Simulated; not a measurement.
## N started on a F site in rocksalt NaF, 64 atoms, charge −2

All numbers come from an electronic-structure code (PAW, plane waves, no spin–orbit coupling) at the single k point (¼, ¼, ¼) without its symmetry partners. The atoms were relaxed with PBEsol in a fixed cell; other functionals are single points on those atoms unless said otherwise. The valence top and gap of the host come from its small cell on a dense mesh, with the band extrema sought between the mesh points, lined up by the mean potential, PBEsol gap 6.20 eV, HSE06 (atoms relaxed with HSE06) gap 8.50 eV. The charge correction uses an assumed dielectric constant of 5.1.

Relaxed structure:

```
F N Na
1.0
     9.26000    0.00000    0.00000
     0.00000    9.26000    0.00000
     0.00000    0.00000    9.26000
F N Na
31 1 32
Direct
  0.25006 0.99976 0.99978
  0.24998 0.99989 0.49985
  0.25003 0.49979 0.99973
  0.75002 0.99987 0.99984
  0.75003 0.99991 0.49991
  0.75001 0.49985 0.99985
  0.74999 0.49994 0.49993
  0.99818 0.24802 0.99988
  0.98749 0.23747 0.49993
  0.99813 0.75177 0.99978
  0.98741 0.76254 0.49983
  0.50191 0.24799 0.99985
  0.51260 0.23732 0.49988
  0.50187 0.75174 0.99979
  0.51245 0.76242 0.49978
  0.99820 0.99993 0.24795
  0.99811 0.99987 0.75175
  0.98759 0.49996 0.23733
  0.98737 0.49988 0.76244
  0.50194 0.99991 0.24798
  0.50186 0.99984 0.75170
  0.51265 0.49998 0.23727
  0.51245 0.49983 0.76235
  0.25004 0.23739 0.23730
  0.25001 0.23718 0.76239
  0.25000 0.76250 0.23709
  0.25000 0.76231 0.76222
  0.75004 0.24804 0.24802
  0.74999 0.24797 0.75180
  0.75004 0.75180 0.24792
  0.74997 0.75172 0.75169
  0.24997 0.49980 0.49971
  0.00131 0.99990 0.99984
  0.00028 0.00001 0.49992
  0.00029 0.49988 0.99986
  0.00765 0.50004 0.49984
  0.49876 0.99987 0.99985
  0.49977 0.99989 0.49984
  0.49978 0.49984 0.99980
  0.49230 0.49977 0.49966
  0.25004 0.25006 0.99985
  0.25011 0.25750 0.49988
  0.25001 0.74959 0.99969
  0.24990 0.74218 0.49977
  0.75003 0.25116 0.99993
  0.75004 0.25020 0.49993
  0.74997 0.74855 0.99979
  0.74994 0.74964 0.49981
  0.25005 0.99993 0.25010
  0.25001 0.99975 0.74960
  0.25005 0.49994 0.25736
  0.24993 0.49977 0.74208
  0.75011 0.99992 0.25119
  0.74999 0.99988 0.74855
  0.75010 0.49994 0.25015
  0.74992 0.49983 0.74960
  0.00401 0.25392 0.25390
  0.00395 0.25387 0.74594
  0.00394 0.74605 0.25381
  0.00385 0.74589 0.74585
  0.49613 0.25388 0.25385
  0.49605 0.25380 0.74593
  0.49611 0.74601 0.25377
  0.49605 0.74587 0.74584
```

Chemical potentials μ are those of reference phases of the elements at zero temperature by the same functional (the usual solids, diamond for C, grey Sn, and the molecules H2, N2, O2, F2, Cl2, Br2 and S8).

```
                      functional  E(defect) − E(host) − Σ nμ + q·E_VBM (eV)  monopole (eV)  alignment (eV)  formation energy at E_F = VBM (eV)  moment (μB)              wall time, shared host
                          PBEsol                                      18.69           1.73           -0.03                               20.39  0 (no spin)  3.2 s on NVIDIA GB200 (relaxation)
HSE06 (atoms relaxed with HSE06)                                      22.64           1.73           -0.01                               24.36  0 (no spin)   15 s on NVIDIA GB200 (relaxation)
```

**Question.** How does the monopole term follow by hand for this cubic cell?

**Answer.** q²·α·e²/(4πε₀)/(2εL) with the Madelung constant α = 2.837 and e²/4πε₀ = 14.40 eV·Å: 4 × 2.837 × 14.40 / (2 × 5.1 × 9.260) = 1.73 eV.

HSE06 (atoms relaxed with HSE06) one-electron levels near the gap (the ten most localised at most), from the host's valence top, not corrected for the charge's images:

| level (eV) | spin | filling | atoms sharing it | element of the atom with most weight |
| --- | --- | --- | --- | --- |
| 6.97 | both | 2.00 | 2.0 | N |
| 6.97 | both | 2.00 | 2.0 | N |
| 6.97 | both | 2.00 | 2.1 | N |

All elements are taken at their own reference at once; growth conditions shift these energies, within the limits that competing phases set.

One k point and a cell of this size can leave errors of several tenths of an eV in such numbers.
